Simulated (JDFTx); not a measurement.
A run of JDFTx 1.7.0 (patched build):

bands.in

```
include TiS.lattice
coords-type Lattice
include TiS.ionpos

ion-species pseudo/Ti.upf
ion-species pseudo/S.upf
elec-cutoff 40 320
elec-ex-corr lda-PW
elec-smearing Fermi 0.0018374661
elec-n-bands 15
electronic-minimize nIterations 30 energyDiffThreshold 1e-06
davidson-band-ratio 1.3
forces-output-coords Cartesian
include path.kpoints
symmetries none
fix-electron-density run.$VAR

dump-name bands.$VAR
dump End Ecomponents EigStats BandEigs Kpoints Forces
```

The input TiS.lattice:

```
lattice \
    6.3089640506    -3.1544820253     0.0000000000 \
    0.0000000000     5.4637273496     0.0000000000 \
    0.0000000000     0.0000000000     8.5015565813
```

File TiS.ionpos:

```
ion Ti     0.0000000000     0.0000000000     0.5000000000 1
ion S      0.0000000000     0.0000000000     0.0000000000 1
```

Contents of path.kpoints:

```
kpoint +0.0000000000 +0.0000000000 +0.0000000000 0.020000000000
kpoint +0.0833333333 +0.0000000000 +0.0000000000 0.020000000000
kpoint +0.1666666667 +0.0000000000 +0.0000000000 0.020000000000
kpoint +0.2500000000 +0.0000000000 +0.0000000000 0.020000000000
kpoint +0.3333333333 +0.0000000000 +0.0000000000 0.020000000000
kpoint +0.4166666667 +0.0000000000 +0.0000000000 0.020000000000
kpoint +0.5000000000 +0.0000000000 +0.0000000000 0.020000000000
kpoint +0.4444444444 +0.1111111111 +0.0000000000 0.020000000000
kpoint +0.3888888889 +0.2222222222 +0.0000000000 0.020000000000
kpoint +0.3333333333 +0.3333333333 +0.0000000000 0.020000000000
kpoint +0.2857142857 +0.2857142857 +0.0000000000 0.020000000000
kpoint +0.2380952381 +0.2380952381 +0.0000000000 0.020000000000
kpoint +0.1904761905 +0.1904761905 +0.0000000000 0.020000000000
kpoint +0.1428571429 +0.1428571429 +0.0000000000 0.020000000000
kpoint +0.0952380952 +0.0952380952 +0.0000000000 0.020000000000
kpoint +0.0476190476 +0.0476190476 +0.0000000000 0.020000000000
kpoint +0.0000000000 +0.0000000000 +0.0000000000 0.020000000000
kpoint +0.0000000000 +0.0000000000 +0.1250000000 0.020000000000
kpoint +0.0000000000 +0.0000000000 +0.2500000000 0.020000000000
kpoint +0.0000000000 +0.0000000000 +0.3750000000 0.020000000000
kpoint +0.0000000000 +0.0000000000 +0.5000000000 0.020000000000
kpoint +0.0833333333 +0.0000000000 +0.5000000000 0.020000000000
kpoint +0.1666666667 +0.0000000000 +0.5000000000 0.020000000000
kpoint +0.2500000000 +0.0000000000 +0.5000000000 0.020000000000
kpoint +0.3333333333 +0.0000000000 +0.5000000000 0.020000000000
kpoint +0.4166666667 +0.0000000000 +0.5000000000 0.020000000000
kpoint +0.5000000000 +0.0000000000 +0.5000000000 0.020000000000
kpoint +0.4583333333 +0.0833333333 +0.5000000000 0.020000000000
kpoint +0.4166666667 +0.1666666667 +0.5000000000 0.020000000000
kpoint +0.3750000000 +0.2500000000 +0.5000000000 0.020000000000
kpoint +0.3333333333 +0.3333333333 +0.5000000000 0.020000000000
kpoint +0.2916666667 +0.2916666667 +0.5000000000 0.020000000000
kpoint +0.2500000000 +0.2500000000 +0.5000000000 0.020000000000
kpoint +0.2083333333 +0.2083333333 +0.5000000000 0.020000000000
kpoint +0.1666666667 +0.1666666667 +0.5000000000 0.020000000000
kpoint +0.1250000000 +0.1250000000 +0.5000000000 0.020000000000
kpoint +0.0833333333 +0.0833333333 +0.5000000000 0.020000000000
kpoint +0.0416666667 +0.0416666667 +0.5000000000 0.020000000000
kpoint +0.0000000000 +0.0000000000 +0.5000000000 0.020000000000
kpoint +0.5000000000 +0.0000000000 +0.5000000000 0.020000000000
kpoint +0.5000000000 +0.0000000000 +0.4000000000 0.020000000000
kpoint +0.5000000000 +0.0000000000 +0.3000000000 0.020000000000
kpoint +0.5000000000 +0.0000000000 +0.2000000000 0.020000000000
kpoint +0.5000000000 +0.0000000000 +0.1000000000 0.020000000000
kpoint +0.5000000000 +0.0000000000 +0.0000000000 0.020000000000
kpoint +0.3333333333 +0.3333333333 +0.0000000000 0.020000000000
kpoint +0.3333333333 +0.3333333333 +0.1250000000 0.020000000000
kpoint +0.3333333333 +0.3333333333 +0.2500000000 0.020000000000
kpoint +0.3333333333 +0.3333333333 +0.3750000000 0.020000000000
kpoint +0.3333333333 +0.3333333333 +0.5000000000 0.020000000000
```

Potentials or basis: SG15-PBE-1.2 with smoothed tails.

Run with:

```console
$ jdftx -c 1 -i bands.in -o bands.out
```

Hardware: 1 thread of Intel(R) Xeon(R) Platinum 8375C CPU @ 2.90GHz (Ice Lake) (shared host).

Question: How long does it take, and how much memory?

Answer: Run time: 33 s on 1 thread of Intel(R) Xeon(R) Platinum 8375C CPU @ 2.90GHz (Ice Lake), with other jobs on the host, peak memory 0.09 GiB. Counts: scf iterations 0, bands 15, plane waves 3538.
